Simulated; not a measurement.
**A Se vacancy in rocksalt MgSe, 63 atoms, charge 0**

Method: DFT, PBEsol, PAW, plane waves.

Command:

```sh
dft run in.yaml --threads 8 --pin off --max-ram 118750MiB --runs-dir r --events-out ev --progress --plain --backend cuda --devices 0,
```

The input less its lattice and atoms:

```yaml
crystal:
  symmetry: { detect: false }
kpoints:
  mp_grid: { grid: [1, 1, 1], shift: [0.25, 0.25, 0.25] }
hamiltonian:
  xc: pbesol
scf:
  occupations: { method: fermi_dirac, width: 0.01 }
relax:
  f_tol: 0.03
  max_steps: 80
  escape_saddle: false
  adjacent_minimum: "off"
output:
  forces: true
  eigenvalues: true
  populations: true
```

Start:

```
Se Mg
1.0
    10.89949    0.00000    0.00000
     0.00000   10.89949    0.00000
     0.00000    0.00000   10.89949
Se Mg
31 32
Direct
  0.24956 0.99977 0.99749
  0.25025 0.99894 0.50101
  0.24797 0.50093 0.99886
  0.74754 0.99763 0.00276
  0.75023 0.00072 0.49868
  0.75229 0.49642 0.00173
  0.75201 0.49834 0.50250
  0.99981 0.24855 0.99922
  0.99831 0.25006 0.49963
  0.99936 0.75072 0.99993
  0.99945 0.75109 0.50310
  0.49909 0.24922 0.00045
  0.50102 0.25302 0.50337
  0.49931 0.75146 0.00057
  0.49992 0.75071 0.49859
  0.99541 0.00259 0.24971
  0.99866 0.99888 0.74934
  0.00128 0.49764 0.24795
  0.00038 0.50085 0.75418
  0.50353 0.00235 0.24862
  0.49935 0.00190 0.75144
  0.49940 0.49749 0.24895
  0.49709 0.50112 0.75077
  0.24973 0.25182 0.25113
  0.24851 0.24454 0.75141
  0.24823 0.74948 0.24972
  0.25121 0.74947 0.74918
  0.75180 0.24863 0.25068
  0.74804 0.25127 0.74861
  0.74605 0.74978 0.25015
  0.74869 0.74975 0.74784
  0.00242 0.00119 0.99733
  0.99722 0.00178 0.49741
  0.00277 0.49868 0.00046
  0.00113 0.49800 0.49890
  0.50036 0.99792 0.99583
  0.49748 0.00232 0.49991
  0.49751 0.49860 0.99986
  0.49693 0.49997 0.50289
  0.25072 0.24782 0.00206
  0.25084 0.24863 0.50078
  0.24953 0.74935 0.99860
  0.25075 0.75074 0.49922
  0.75176 0.25246 0.99908
  0.74771 0.25133 0.50085
  0.75038 0.74877 0.00250
  0.74665 0.74890 0.50022
  0.25107 0.00048 0.24997
  0.24988 0.00046 0.74794
  0.24866 0.50048 0.24803
  0.25030 0.50197 0.75043
  0.75244 0.00195 0.24891
  0.75219 0.00051 0.75200
  0.74796 0.50004 0.25312
  0.74918 0.49893 0.75006
  0.99852 0.25106 0.25079
  0.00066 0.25222 0.75112
  0.99832 0.75131 0.24859
  0.99772 0.74860 0.74959
  0.49890 0.24843 0.25132
  0.49790 0.25020 0.74893
  0.50055 0.74702 0.25229
  0.49949 0.75373 0.74967
```

Steps:

| step | energy less the first (eV) | largest force component (eV/Å) |
| --- | --- | --- |
| start | 0.000 | 0.386 |
| 1 | -0.159 | 0.237 |
| 2 | -0.248 | 0.014 |

A structure on the way, about -0.16 eV from the start:

```xyz
63
Lattice="10.8995 0.0000 0.0000 0.0000 10.8995 0.0000 0.0000 0.0000 10.8995" Properties=species:S:1:pos:R:3 pbc="T T T"
Se    2.7242   10.8838    0.0301
Se    2.7221    0.0127    5.4459
Se    2.7200    5.4354   10.8947
Se    8.1864    0.0319   10.8847
Se    8.1527   10.8914    5.4645
Se    8.1545    5.4859   10.8793
Se    8.1716    5.4523    5.4291
Se   10.8940    2.7120    0.0031
Se    0.0229    2.7407    5.4685
Se   10.8949    8.1830   10.8957
Se    0.0168    8.1432    5.4208
Se    5.4394    2.7344   10.8797
Se    5.4176    2.7244    5.4351
Se    5.4490    8.1604    0.0215
Se    5.4272    8.1331    5.4605
Se    0.0127   10.8746    2.7354
Se   10.8913    0.0029    8.1797
Se    0.0067    5.4468    2.7425
Se    0.0211    5.4521    8.1494
Se    5.4216    0.0109    2.7434
Se    5.4639   10.8822    8.1685
Se    5.4196    5.4542    2.7409
Se    5.4276    5.4410    8.1564
Se    2.6945    2.7225    2.7450
Se    2.7219    2.7718    8.1514
Se    2.7438    8.1558    2.7549
Se    2.7212    8.1847    8.1658
Se    8.1395    2.7522    2.7346
Se    8.1820    2.7116    8.1913
Se    8.2043    8.1609    2.7414
Se    8.1519    8.1548    8.1927
Mg    0.0155    0.0029   10.8917
Mg   10.8678   10.8943    5.4518
Mg   10.8964    5.4474   10.8916
Mg    0.0969    5.4480    5.4470
Mg    5.4660   10.8886   10.8921
Mg    5.4405   10.8834    5.4417
Mg    5.4410    5.4410   10.8970
Mg    5.2987    5.4245    5.4508
Mg    2.7301    2.7025    0.0004
Mg    2.7129    2.8357    5.4553
Mg    2.7279    8.1614    0.0066
Mg    2.7088    8.0931    5.4550
Mg    8.1680    2.7753    0.0111
Mg    8.1625    2.7201    5.4598
Mg    8.1764    8.2053    0.0177
Mg    8.1677    8.1753    5.4718
Mg    2.7314   10.8842    2.7314
Mg    2.7223    0.0417    8.1805
Mg    2.7113    5.4460    2.8114
Mg    2.7249    5.4747    8.0737
Mg    8.1805    0.0261    2.7215
Mg    8.1954   10.8861    8.1773
Mg    8.1529    5.4555    2.7102
Mg    8.1740    5.4352    8.1584
Mg   10.8580    2.7220    2.7440
Mg    0.0095    2.7349    8.1854
Mg    0.0240    8.1643    2.7135
Mg   10.8785    8.1759    8.1462
Mg    5.4207    2.7147    2.6990
Mg    5.4502    2.7144    8.1602
Mg    5.4806    8.1780    2.7443
Mg    5.4390    8.1671    8.1968
```

End:

```xyz
63
Lattice="10.8995 0.0000 0.0000 0.0000 10.8995 0.0000 0.0000 0.0000 10.8995" Properties=species:S:1:pos:R:3 pbc="T T T"
Se    2.7209   10.8967    0.0035
Se    2.7200    0.0025    5.4508
Se    2.7189    5.4481   10.8970
Se    8.1701    0.0019    0.0027
Se    8.1685    0.0017    5.4507
Se    8.1717    5.4515    0.0009
Se    8.1663    5.4505    5.4494
Se   10.8947    2.7237    0.0018
Se    0.0115    2.7413    5.4540
Se   10.8958    8.1748    0.0015
Se    0.0089    8.1590    5.4501
Se    5.4435    2.7246    0.0003
Se    5.4310    2.7368    5.4503
Se    5.4442    8.1724    0.0022
Se    5.4292    8.1571    5.4499
Se   10.8956    0.0002    2.7295
Se   10.8952   10.8966    8.1758
Se    0.0138    5.4491    2.7440
Se    0.0088    5.4487    8.1639
Se    5.4451    0.0002    2.7271
Se    5.4446   10.8981    8.1744
Se    5.4319    5.4481    2.7387
Se    5.4276    5.4482    8.1592
Se    2.7174    2.7403    2.7422
Se    2.7204    2.7358    8.1643
Se    2.7227    8.1603    2.7393
Se    2.7230    8.1565    8.1560
Se    8.1703    2.7275    2.7278
Se    8.1710    2.7242    8.1772
Se    8.1725    8.1754    2.7274
Se    8.1701    8.1722    8.1747
Mg    0.0001   10.8990    0.0026
Mg    0.0149    0.0000    5.4512
Mg    0.0155    5.4499    0.0037
Mg    0.0781    5.4540    5.4569
Mg    5.4426   10.8968   10.8994
Mg    5.4237   10.8958    5.4504
Mg    5.4247    5.4493   10.8977
Mg    5.3315    5.4479    5.4442
Mg    2.7200    2.7431    0.0035
Mg    2.7243    2.8298    5.4554
Mg    2.7216    8.1513   10.8977
Mg    2.7184    8.0921    5.4441
Mg    8.1693    2.7313    0.0038
Mg    8.1691    2.7471    5.4519
Mg    8.1696    8.1746    0.0016
Mg    8.1684    8.1555    5.4519
Mg    2.7215    0.0008    2.7457
Mg    2.7213   10.8981    8.1563
Mg    2.7258    5.4524    2.8151
Mg    2.7141    5.4420    8.0740
Mg    8.1712    0.0014    2.7298
Mg    8.1706   10.8973    8.1731
Mg    8.1707    5.4517    2.7449
Mg    8.1674    5.4487    8.1537
Mg   10.8957    2.7274    2.7313
Mg   10.8956    2.7236    8.1764
Mg   10.8981    8.1729    2.7256
Mg   10.8968    8.1728    8.1747
Mg    5.4425    2.7243    2.7252
Mg    5.4457    2.7248    8.1746
Mg    5.4487    8.1740    2.7272
Mg    5.4439    8.1698    8.1740
```

Self-consistency was reached.

Time: 5.5 s of wall time on one NVIDIA GB300 with 8 processor threads, on a host shared with other runs; peak host memory 2.2 GiB.

Task: How much energy did the relaxation gain, and which atom moved most?

Result: 0.25 eV in 2 steps, from a start with small random displacements; atom 41 (Mg) moved 0.12 Å, the median atom 0.03 Å (drift of the whole cell removed).

The one k point has no symmetry partners, which can distort the end along one axis.
